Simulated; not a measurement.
## A series in volume per atom on HfO₂

Results calculated with a development build, not measured. Equation of state of a cubic crystal from periodic Kohn-Sham density functional theory without spin; pressure of the converged LAPW basis.

Cell of the first row (space group Fm-3m, No. 225):
```
cell vectors (Å)
   0.0000     2.4791     2.4791
   2.4791     0.0000     2.4791
   2.4791     2.4791     0.0000
atoms (fractions of the cell vectors)
Hf  0.00000  0.00000  0.00000
O   0.25000  0.25000  0.25000
O   0.75000  0.75000  0.75000
```

Settings of every row: formula HfO2; structure type fluorite; functional r2SCAN; spin treatment none; k mesh 12x12x12; occupation method fermi-dirac; occupation width 0.1 eV; datasets all-electron LAPW; dirac shells Hf 4p, Hf 4d; dirac inner shells yes; nucleus point.

Limits: a cubic model structure, not a phase known at ambient conditions; no spin-orbit coupling, which can matter with elements this heavy.

| row | volume per atom (Å³) | energy above lowest point (meV/atom) | pressure (GPa) |
| --- | --- | --- | --- |
| 1 | 10.157 | 34.06 | 18.39 |
| 2 | 10.489 | 7.09 | 7.984 |
| 3 | 10.82 | 0 | -0.886 |
| 4 | 11.151 | ? | ? |
| 5 | 11.482 | 34.18 | -14.905 |

Question: what energy above lowest point and pressure should row 4 give?

Worked fit of energy above lowest point. Take u = (V_r/V)^(2/3) − 1 with V_r = 10.655 Å³ an atom, which is twice the finite (Eulerian) strain; such expansions in the strain, on which the Birch-Murnaghan equation of state is built, carry the rest volume and the bulk modulus. The shown rows have u = 0.03243, 0.01052, -0.01019, -0.04861. Least squares give energy above lowest point = 1.255 + 335.7 × u + 20840.2 × u² meV/atom; a straight line predicts inner rows, each left out in turn, worse (root mean square 22 against 0.0053 meV/atom). All shown rows lie on it to the printed digit. Its lowest point lies at u = -0.0081, or V = 10.79 Å³ an atom, and the curvature there gives the bulk modulus at fixed shape and fractions, B = (4/9)(1 + u)² E″(u)/V = 271 GPa. The withheld row has u = -0.02988, so the fit gives 1.255 + 335.7 × (-0.02988) + 20840.2 × (-0.02988)² = 9.83 meV/atom.

The calculation gave 9.86 meV/atom. The fit lies 0.03 meV/atom (0.088 % of the column's range) below it; its largest miss of a shown row is 0.00 meV/atom.

Worked fit of pressure. Take u = (V_r/V)^(2/3) − 1 with V_r = 10.655 Å³ an atom, which is twice the finite (Eulerian) strain; such expansions in the strain, on which the Birch-Murnaghan equation of state is built, carry the rest volume and the bulk modulus. The shown rows have u = 0.03243, 0.01052, -0.01019, -0.04861. Least squares give pressure = 3.3629 + 428.297 × u + 1080.1 × u² GPa; a straight line predicts inner rows, each left out in turn, worse (root mean square 1.1 against 0.0084 GPa). The rows lie off it by 0.001, -0.004, 0.003, -0.001. The pressure vanishes at u = -0.0080, or V = 10.78 Å³ an atom, and there the bulk modulus at fixed shape and fractions is B = −V dP/dV = (2/3)(1 + u) dP/du = 272 GPa. The withheld row has u = -0.02988, so the fit gives 3.3629 + 428.297 × (-0.02988) + 1080.1 × (-0.02988)² = -8.470 GPa.

The calculation gave -8.452 GPa. The fit lies 0.018 GPa (0.054 % of the column's range) below it; its largest miss of a shown row is 0.004 GPa.
